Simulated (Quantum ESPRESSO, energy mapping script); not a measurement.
**CrBr2: exchange couplings from total energies**

Aim: the exchange couplings of CrBr2 from the energies of a few collinear orders, and the ordering temperature that they give.

Main program and level: Quantum ESPRESSO 7.5; PBEsol with U = 5.25 eV on Cr d, ortho-atomic projectors; plane waves, U on orthogonalised atomic orbitals unless named otherwise, collinear spin, no spin–orbit coupling.

### Step 1. Set-up

Symmetry: C2/m, No. 12, monoclinic system. Conventional cell: a = 7.489 Å, b = 3.662 Å, c = 6.507 Å, α = 90.00°, β = 96.41°, γ = 90.00°. Nearest to Cr lie 6 Br at 2.55 to 3.20 Å. Nearest to Br lie 3 Cr at 2.55 to 3.20 Å. Farther neighbours and most contacts between anions are not listed.

Structure file:

```cif
data_structure
_symmetry_space_group_name_H-M 'C2/m'
_symmetry_Int_Tables_number 12
_cell_length_a 7.4893
_cell_length_b 3.6621
_cell_length_c 6.5067
_cell_angle_alpha 90.000
_cell_angle_beta 96.414
_cell_angle_gamma 90.000
_cell_volume 177.34
loop_
_atom_site_label
_atom_site_type_symbol
_atom_site_symmetry_multiplicity
_atom_site_Wyckoff_symbol
_atom_site_fract_x
_atom_site_fract_y
_atom_site_fract_z
_atom_site_occupancy
Cr1 Cr 2 a 0.00000 0.00000 0.00000 1
Br1 Br 4 i 0.64577 0.00000 0.23323 1
```

The cell comes from a database of computed structures, and need not be the one that the compound takes in experiment.

The U corrects the self-interaction that lets semilocal functionals spread d and f electrons too far. Its value here is typed, not computed. These runs use Quantum ESPRESSO.

### Step 2. Parallel start in cell A (6 atoms)

Each cell gets its own parallel run on the same mesh, so that most of the mesh error cancels in the differences.

The potential files are GBRV's for PBEsol; pw.x takes the functional from them.

pw.in

```
&control
  calculation = 'scf'
  prefix = 'pw'
  outdir = './tmp/'
  pseudo_dir = './pseudo/'
  verbosity = 'low'
/
&system
  ibrav = 0
  nat = 6
  ntyp = 2
  ecutwfc = 45
  ecutrho = 360
  nbnd = 44
  occupations = 'smearing'
  smearing = 'fd'
  degauss = 0.00367493
  nspin = 2
  starting_magnetization(1) = 0.2143
/
&electrons
  conv_thr = 1.5e-08
  electron_maxstep = 120
  mixing_beta = 0.3
  mixing_mode = 'plain'
/
ATOMIC_SPECIES
  Cr 51.9961 Cr.upf
  Br 79.9040 Br.upf
CELL_PARAMETERS angstrom
  3.74466900 -1.83105500 0.00000000
  0.72684700 0.00000000 -6.46594600
  3.74466900 5.49316500 0.00000000
ATOMIC_POSITIONS crystal
  Cr 0.00000000 0.00000000 0.00000000
  Cr 0.50000000 0.00000000 0.50000000
  Br 0.96866100 0.76677200 0.32288700
  Br 0.46866100 0.76677200 0.82288700
  Br 0.53133900 0.23322800 0.17711300
  Br 0.03133900 0.23322800 0.67711300
K_POINTS automatic
  6 4 4 0 0 0
HUBBARD {ortho-atomic}
U Cr-3d 5.25
```

Command:

```sh
$ OMP_NUM_THREADS=1 mpirun -n 4 pw.x -nk 4 -in pw.in > pw.out
```

The log of the run:

```text
Program PWSCF v.7.5 starts
[...]
unit-cell volume          =    1196.7502 (a.u.)^3
     number of atoms/cell      =            6
[...]
number of electrons       =        56.00
     number of Kohn-Sham states=           44
     kinetic-energy cutoff     =      45.0000  Ry
     charge density cutoff     =     360.0000  Ry
     scf convergence threshold =      1.5E-08
[...]
Exchange-correlation= SLA  PW   PSX  PSC
[...]
Hubbard projectors: ortho-atomic
     Hubbard parameters of DFT+U (Dudarev formulation) in eV:
[...]
atomic species   magnetization
[...]
2 Sym. Ops., with inversion, found
[...]
number of k points=    52  Fermi-Dirac smearing, width (Ry)=  0.0037
[...]
Number of occupied Hubbard levels =    6.8000
     Atomic wfc used for Hubbard projectors are orthogonalized
[...]
iteration #  1     ecut=    45.00 Ry     beta= 0.30
[...]
Number of occupied Hubbard levels =    8.9184
[...]
total energy              =    -512.78025586 Ry
     estimated scf accuracy    <       0.32662362 Ry
     total magnetization       =     8.00 Bohr mag/cell
     absolute magnetization    =     8.72 Bohr mag/cell
     iteration #  2     ecut=    45.00 Ry     beta= 0.30
[...]
total energy              =    -512.83655642 Ry
     estimated scf accuracy    <       0.09194331 Ry
     total magnetization       =     8.00 Bohr mag/cell
     absolute magnetization    =     8.46 Bohr mag/cell
     iteration #  3     ecut=    45.00 Ry     beta= 0.30
[...]
total energy              =    -512.86007653 Ry
     estimated scf accuracy    <       0.02201098 Ry
     total magnetization       =     8.00 Bohr mag/cell
     absolute magnetization    =     8.57 Bohr mag/cell
     iteration #  4     ecut=    45.00 Ry     beta= 0.30
[...]
total energy              =    -512.87009142 Ry
     estimated scf accuracy    <       0.00956241 Ry
     total magnetization       =     8.00 Bohr mag/cell
     absolute magnetization    =     8.58 Bohr mag/cell
     iteration #  5     ecut=    45.00 Ry     beta= 0.30
[...]
total energy              =    -512.87182641 Ry
     estimated scf accuracy    <       0.00161832 Ry
     total magnetization       =     8.00 Bohr mag/cell
     absolute magnetization    =     8.58 Bohr mag/cell
     iteration #  6     ecut=    45.00 Ry     beta= 0.30
[...]
total energy              =    -512.87236639 Ry
     estimated scf accuracy    <       0.00017157 Ry
     total magnetization       =     8.00 Bohr mag/cell
     absolute magnetization    =     8.60 Bohr mag/cell
     iteration #  7     ecut=    45.00 Ry     beta= 0.30
[...]
total energy              =    -512.87245217 Ry
     estimated scf accuracy    <       0.00014250 Ry
     total magnetization       =     8.00 Bohr mag/cell
     absolute magnetization    =     8.60 Bohr mag/cell
     iteration #  8     ecut=    45.00 Ry     beta= 0.30
[...]
total energy              =    -512.87246460 Ry
     estimated scf accuracy    <       0.00003470 Ry
     total magnetization       =     8.00 Bohr mag/cell
     absolute magnetization    =     8.60 Bohr mag/cell
     iteration #  9     ecut=    45.00 Ry     beta= 0.30
[...]
total energy              =    -512.87247210 Ry
     estimated scf accuracy    <       0.00002138 Ry
     total magnetization       =     8.00 Bohr mag/cell
     absolute magnetization    =     8.60 Bohr mag/cell
     iteration # 10     ecut=    45.00 Ry     beta= 0.30
[...]
total energy              =    -512.87247670 Ry
     estimated scf accuracy    <       0.00000245 Ry
     total magnetization       =     8.00 Bohr mag/cell
     absolute magnetization    =     8.60 Bohr mag/cell
     iteration # 11     ecut=    45.00 Ry     beta= 0.30
[...]
total energy              =    -512.87248061 Ry
     estimated scf accuracy    <       0.00000144 Ry
     total magnetization       =     8.00 Bohr mag/cell
     absolute magnetization    =     8.59 Bohr mag/cell
     iteration # 12     ecut=    45.00 Ry     beta= 0.30
[...]
total energy              =    -512.87248056 Ry
     estimated scf accuracy    <       0.00000075 Ry
     total magnetization       =     8.00 Bohr mag/cell
     absolute magnetization    =     8.59 Bohr mag/cell
     iteration # 13     ecut=    45.00 Ry     beta= 0.30
[...]
total energy              =    -512.87248078 Ry
     estimated scf accuracy    <       0.00000007 Ry
     total magnetization       =     8.00 Bohr mag/cell
     absolute magnetization    =     8.59 Bohr mag/cell
     iteration # 14     ecut=    45.00 Ry     beta= 0.30
[...]
total energy              =    -512.87248093 Ry
     estimated scf accuracy    <       0.00000017 Ry
     total magnetization       =     8.00 Bohr mag/cell
     absolute magnetization    =     8.59 Bohr mag/cell
     iteration # 15     ecut=    45.00 Ry     beta= 0.30
[...]
Magnetic moment per site  (integrated on atomic sphere of radius R)
     atom   1 (R=0.252)  charge= 12.0630  magn=  3.6248
     atom   2 (R=0.252)  charge= 12.0632  magn=  3.6249
     atom   3 (R=0.252)  charge=  4.8586  magn= -0.0475
     atom   4 (R=0.252)  charge=  4.8587  magn= -0.0475
     atom   5 (R=0.252)  charge=  4.8587  magn= -0.0475
     atom   6 (R=0.252)  charge=  4.8586  magn= -0.0475
     End of self-consistent calculation
     =================== HUBBARD OCCUPATIONS ===================
     ------------------------ ATOM    1 ------------------------
     Tr[ns(  1)] (up, down, total) =   4.20708  0.19088  4.39796
     Atomic magnetic moment for atom   1 =   4.01620
     SPIN  1
     eigenvalues:
       0.261  0.980  0.988  0.988  0.989
     eigenvectors (columns):
       0.000 -0.040 -0.506 -0.000  0.862
      -0.000  0.728  0.575 -0.000  0.372
       0.853  0.000 -0.000  0.522  0.000
      -0.000  0.684 -0.643  0.000 -0.345
      -0.522  0.000 -0.000  0.853  0.000
     occupation matrix ns (before diag.):
       0.989  0.001 -0.000 -0.000  0.000
       0.001  0.984  0.000 -0.004 -0.000
      -0.000  0.000  0.460  0.000  0.324
      -0.000 -0.004  0.000  0.985 -0.000
[...]
SPIN  2
     eigenvalues:
[...]
eigenvectors (columns):
[...]
occupation matrix ns (before diag.):
[...]
------------------------ ATOM    2 ------------------------
     Tr[ns(  2)] (up, down, total) =   4.20708  0.19088  4.39796
     Atomic magnetic moment for atom   2 =   4.01620
     SPIN  1
     eigenvalues:
[...]
eigenvectors (columns):
[...]
occupation matrix ns (before diag.):
[...]
SPIN  2
     eigenvalues:
[...]
eigenvectors (columns):
[...]
occupation matrix ns (before diag.):
       0.016 -0.003  0.000  0.002 -0.000
      -0.003  0.023 -0.000  0.007  0.000
       0.000 -0.000  0.086 -0.000 -0.045
       0.002  0.007 -0.000  0.024  0.000
      -0.000  0.000 -0.045  0.000  0.042
     Number of occupied Hubbard levels =    8.7959
     Number of k-points >= 100: set verbosity='high' to print the bands.
     the Fermi energy is     4.2804 ev
!    total energy              =    -512.87248103 Ry
     estimated scf accuracy    <       0.00000001 Ry
     smearing contrib. (-TS)   =      -0.00000000 Ry
     internal energy E=F+TS    =    -512.87248103 Ry
     The total energy is F=E-TS. E is the sum of the following terms:
     one-electron contribution =    -347.97888366 Ry
     hartree contribution      =     188.26182271 Ry
     xc contribution           =    -123.51228078 Ry
     ewald contribution        =    -229.80619960 Ry
     Hubbard energy            =       0.16306029 Ry
     total magnetization       =     8.00 Bohr mag/cell
     absolute magnetization    =     8.59 Bohr mag/cell
     convergence has been achieved in  15 iterations
=------------------------------------------------------------------------------=
   JOB DONE.
=------------------------------------------------------------------------------=
```

It took 4.9 min on 4 MPI ranks of Arm Neoverse V1, shared host; peak memory 1.4 GiB.

Spin moment in the sphere by atom:

```
atom  spin moment in the sphere (μB)
 Cr1                            3.62
 Cr2                            3.62
 Br3                           -0.05
 Br4                           -0.05
 Br5                           -0.05
 Br6                           -0.05
```

The run ends ferromagnetic.

### Step 3. Order 2: compensated +−, cell A of 6 atoms

This order reverses 2 of the 2 neighbours at 3.66 Å, 2 of the 4 neighbours at 4.17 Å and 0 of the 2 neighbours at 6.51 Å, counted for an average magnetic atom.

pw.in: that of step 2 with these lines changed.

```diff
@@ -10,6 +10,6 @@
   nat = 6
-  ntyp = 2
+  ntyp = 3
   ecutwfc = 45
   ecutrho = 360
-  nbnd = 44
+  nbnd = 40
   occupations = 'smearing'
@@ -19,2 +19,3 @@
   starting_magnetization(1) = 0.2143
+  starting_magnetization(2) = -0.2143
 /
@@ -27,3 +28,4 @@
 ATOMIC_SPECIES
-  Cr 51.9961 Cr.upf
+  Cr1 51.9961 Cr.upf
+  Cr2 51.9961 Cr.upf
   Br 79.9040 Br.upf
@@ -34,4 +36,4 @@
 ATOMIC_POSITIONS crystal
-  Cr 0.00000000 0.00000000 0.00000000
-  Cr 0.50000000 0.00000000 0.50000000
+  Cr1 0.00000000 0.00000000 0.00000000
+  Cr2 0.50000000 0.00000000 0.50000000
   Br 0.96866100 0.76677200 0.32288700
@@ -43,2 +45,3 @@
 HUBBARD {ortho-atomic}
-U Cr-3d 5.25
+U Cr1-3d 5.25
+U Cr2-3d 5.25
```

The log of the run:

```text
[banner, memory and clock lines left out]
Program PWSCF v.7.5 starts
[...]
unit-cell volume          =    1196.7502 (a.u.)^3
     number of atoms/cell      =            6
[...]
number of electrons       =        56.00
     number of Kohn-Sham states=           40
     kinetic-energy cutoff     =      45.0000  Ry
     charge density cutoff     =     360.0000  Ry
     scf convergence threshold =      1.5E-08
[...]
Exchange-correlation= SLA  PW   PSX  PSC
[...]
Hubbard projectors: ortho-atomic
     Hubbard parameters of DFT+U (Dudarev formulation) in eV:
[...]
atomic species   magnetization
[...]
2 Sym. Ops., with inversion, found
[...]
number of k points=    52  Fermi-Dirac smearing, width (Ry)=  0.0037
[...]
Number of occupied Hubbard levels =    6.8000
     Atomic wfc used for Hubbard projectors are orthogonalized
[...]
iteration #  1     ecut=    45.00 Ry     beta= 0.30
[...]
Number of occupied Hubbard levels =    8.9464
[...]
total energy              =    -512.78678555 Ry
     estimated scf accuracy    <       0.31017912 Ry
     total magnetization       =     0.00 Bohr mag/cell
     absolute magnetization    =     8.61 Bohr mag/cell
     iteration #  2     ecut=    45.00 Ry     beta= 0.30
[...]
total energy              =    -512.83286701 Ry
     estimated scf accuracy    <       0.09805548 Ry
     total magnetization       =     0.00 Bohr mag/cell
     absolute magnetization    =     8.37 Bohr mag/cell
     iteration #  3     ecut=    45.00 Ry     beta= 0.30
[...]
total energy              =    -512.85831689 Ry
     estimated scf accuracy    <       0.02301319 Ry
     total magnetization       =     0.00 Bohr mag/cell
     absolute magnetization    =     8.50 Bohr mag/cell
[...]
total energy              =    -512.87221310 Ry
[...]
iteration # 17     ecut=    45.00 Ry     beta= 0.30
[...]
total energy              =    -512.87221315 Ry
     estimated scf accuracy    <       0.00000007 Ry
     total magnetization       =     0.00 Bohr mag/cell
     absolute magnetization    =     8.51 Bohr mag/cell
     iteration # 18     ecut=    45.00 Ry     beta= 0.30
[...]
Magnetic moment per site  (integrated on atomic sphere of radius R)
     atom   1 (R=0.252)  charge= 12.0623  magn=  3.6150
     atom   2 (R=0.252)  charge= 12.0625  magn= -3.6151
     atom   3 (R=0.252)  charge=  4.8588  magn= -0.0078
     atom   4 (R=0.252)  charge=  4.8589  magn=  0.0078
     atom   5 (R=0.252)  charge=  4.8589  magn=  0.0078
     atom   6 (R=0.252)  charge=  4.8588  magn= -0.0078
     End of self-consistent calculation
     =================== HUBBARD OCCUPATIONS ===================
     ------------------------ ATOM    1 ------------------------
     Tr[ns(  1)] (up, down, total) =   4.20610  0.19330  4.39941
     Atomic magnetic moment for atom   1 =   4.01280
     SPIN  1
     eigenvalues:
       0.261  0.980  0.987  0.988  0.989
     eigenvectors (columns):
      -0.000 -0.048 -0.504 -0.023  0.862
      -0.003  0.757  0.545  0.009  0.361
[...]
occupation matrix ns (before diag.):
[...]
SPIN  2
     eigenvalues:
[...]
eigenvectors (columns):
[...]
occupation matrix ns (before diag.):
[...]
------------------------ ATOM    2 ------------------------
     Tr[ns(  2)] (up, down, total) =   0.19330  4.20610  4.39941
     Atomic magnetic moment for atom   2 =  -4.01280
     SPIN  1
     eigenvalues:
[...]
eigenvectors (columns):
[...]
occupation matrix ns (before diag.):
[...]
SPIN  2
     eigenvalues:
[...]
eigenvectors (columns):
[...]
occupation matrix ns (before diag.):
[...]
-0.000 -0.004 -0.001  0.985  0.001
       0.000  0.001  0.324  0.001  0.789
     Number of occupied Hubbard levels =    8.7988
     Number of k-points >= 100: set verbosity='high' to print the bands.
     the Fermi energy is     4.1281 ev
!    total energy              =    -512.87221317 Ry
     estimated scf accuracy    <          1.3E-09 Ry
     smearing contrib. (-TS)   =      -0.00000000 Ry
     internal energy E=F+TS    =    -512.87221317 Ry
     The total energy is F=E-TS. E is the sum of the following terms:
     one-electron contribution =    -347.96934868 Ry
     hartree contribution      =     188.24805723 Ry
     xc contribution           =    -123.50890348 Ry
     ewald contribution        =    -229.80619960 Ry
     Hubbard energy            =       0.16418136 Ry
     total magnetization       =    -0.00 Bohr mag/cell
     absolute magnetization    =     8.51 Bohr mag/cell
     convergence has been achieved in  18 iterations
```

The job ended after 5.2 min (4 MPI ranks; peak memory 1.4 GiB).

Spin moment in the sphere by atom:

```
atom  spin moment in the sphere (μB)
 Cr1                            3.62
 Cr2                           -3.62
 Br3                           -0.01
 Br4                            0.01
 Br5                            0.01
 Br6                           -0.01
```

The run ends antiferromagnetic, 1.82 meV a magnetic atom above the parallel order of its cell, a difference that unlike orbital or electronic states can set, not exchange alone.

### Step 4. Run 3 (parallel; cell B, 6 atoms)

The parallel order again, as the reference for this cell.

This run holds the same structure in another cell (a 4.168 → 3.662 Å, b 6.507 → 7.367 Å, c 6.648 → 7.489 Å, α 86.4 → 114.2°, β 81.8 → 90.0°, γ 84.2 → 104.4°).

pw.in

```
&control
  calculation = 'scf'
  prefix = 'pw'
  outdir = './tmp/'
  pseudo_dir = './pseudo/'
  verbosity = 'low'
/
&system
  ibrav = 0
  nat = 6
  ntyp = 2
  ecutwfc = 45
  ecutrho = 360
  nbnd = 44
  occupations = 'smearing'
  smearing = 'fd'
  degauss = 0.00367493
  nspin = 2
  starting_magnetization(1) = 0.2143
/
&electrons
  conv_thr = 1.5e-08
  electron_maxstep = 120
  mixing_beta = 0.3
  mixing_mode = 'plain'
/
ATOMIC_SPECIES
  Cr 51.9961 Cr.upf
  Br 79.9040 Br.upf
CELL_PARAMETERS angstrom
  0.00000000 -3.66211000 0.00000000
  -3.01782200 1.83105500 -6.46594600
  7.48933800 0.00000000 0.00000000
ATOMIC_POSITIONS crystal
  Cr 0.00000000 0.00000000 0.00000000
  Cr 0.50000000 0.00000000 0.50000000
  Br 0.88338600 0.76677200 0.52916000
  Br 0.38338600 0.76677200 0.02916000
  Br 0.61661400 0.23322800 0.97084000
  Br 0.11661400 0.23322800 0.47084000
K_POINTS automatic
  7 7 4 0 0 0
HUBBARD {ortho-atomic}
U Cr-3d 5.25
```

The log of the run:

```text
[banner, memory and clock lines left out]
Program PWSCF v.7.5 starts
[...]
unit-cell volume          =    1196.7502 (a.u.)^3
     number of atoms/cell      =            6
[...]
number of electrons       =        56.00
     number of Kohn-Sham states=           44
     kinetic-energy cutoff     =      45.0000  Ry
     charge density cutoff     =     360.0000  Ry
[...]
The total energy is F=E-TS. E is the sum of the following terms:
     one-electron contribution =    -347.97879853 Ry
     hartree contribution      =     188.26173073 Ry
     xc contribution           =    -123.51226183 Ry
     ewald contribution        =    -229.80619960 Ry
     Hubbard energy            =       0.16305470 Ry
     total magnetization       =     8.00 Bohr mag/cell
     absolute magnetization    =     8.59 Bohr mag/cell
     convergence has been achieved in  15 iterations
[key lines of the parts left out:]
!    total energy              =    -512.87247453 Ry
the Fermi energy is     4.4309 ev
```

The job ended after 4.8 min (4 MPI ranks; peak memory 1.6 GiB).

The run ends ferromagnetic. For each magnetic atom its energy differs from the parallel run of the first cell by 0.04 meV, an error that one common reference would have brought in.

### Step 5. Compensated +− start in cell B (6 atoms)

This order reverses 0 of the 2 neighbours at 3.66 Å, 4 of the 4 neighbours at 4.17 Å and 2 of the 2 neighbours at 6.51 Å, counted for an average magnetic atom.

pw.in: that of step 4 with these lines changed.

```diff
@@ -10,6 +10,6 @@
   nat = 6
-  ntyp = 2
+  ntyp = 3
   ecutwfc = 45
   ecutrho = 360
-  nbnd = 44
+  nbnd = 40
   occupations = 'smearing'
@@ -19,2 +19,3 @@
   starting_magnetization(1) = 0.2143
+  starting_magnetization(2) = -0.2143
 /
@@ -27,3 +28,4 @@
 ATOMIC_SPECIES
-  Cr 51.9961 Cr.upf
+  Cr1 51.9961 Cr.upf
+  Cr2 51.9961 Cr.upf
   Br 79.9040 Br.upf
@@ -34,4 +36,4 @@
 ATOMIC_POSITIONS crystal
-  Cr 0.00000000 0.00000000 0.00000000
-  Cr 0.50000000 0.00000000 0.50000000
+  Cr1 0.00000000 0.00000000 0.00000000
+  Cr2 0.50000000 0.00000000 0.50000000
   Br 0.88338600 0.76677200 0.52916000
@@ -43,2 +45,3 @@
 HUBBARD {ortho-atomic}
-U Cr-3d 5.25
+U Cr1-3d 5.25
+U Cr2-3d 5.25
```

The log of the run:

```text
[banner, memory and clock lines left out]
Program PWSCF v.7.5 starts
[...]
unit-cell volume          =    1196.7502 (a.u.)^3
     number of atoms/cell      =            6
[...]
number of electrons       =        56.00
     number of Kohn-Sham states=           40
     kinetic-energy cutoff     =      45.0000  Ry
     charge density cutoff     =     360.0000  Ry
[...]
The total energy is F=E-TS. E is the sum of the following terms:
     one-electron contribution =    -347.97371632 Ry
     hartree contribution      =     188.25308703 Ry
     xc contribution           =    -123.50976207 Ry
     ewald contribution        =    -229.80619960 Ry
     Hubbard energy            =       0.16376566 Ry
     total magnetization       =    -0.00 Bohr mag/cell
     absolute magnetization    =     8.58 Bohr mag/cell
     convergence has been achieved in  17 iterations
[key lines of the parts left out:]
!    total energy              =    -512.87282529 Ry
the Fermi energy is     4.2155 ev
```

Run time: 5.2 min. Hardware: 4 MPI ranks; peak memory 1.6 GiB; 21 min of CPU time.

The run ends antiferromagnetic, 2.39 meV a magnetic atom below the parallel order of its cell, a difference that unlike orbital or electronic states can set, not exchange alone.

(Part 1 of 2 ends here.)

[Logs and program files are shortened in this print: banners, set-up blocks, solver, clock and traceback lines can be left out without a mark of their own.]

[Logs are printed without paths, hosts, clocks, repeated set-up lines and the standing remarks that a program may print on its own settings, such as how far it seeks lower states.]

[Hosts, paths, dates, database ids (printed as entryN), source tags and the programs' standing remarks are cut or masked in the printed files.]

[Where a cell is said to come from a database of computed structures, the database is the Materials Project.]
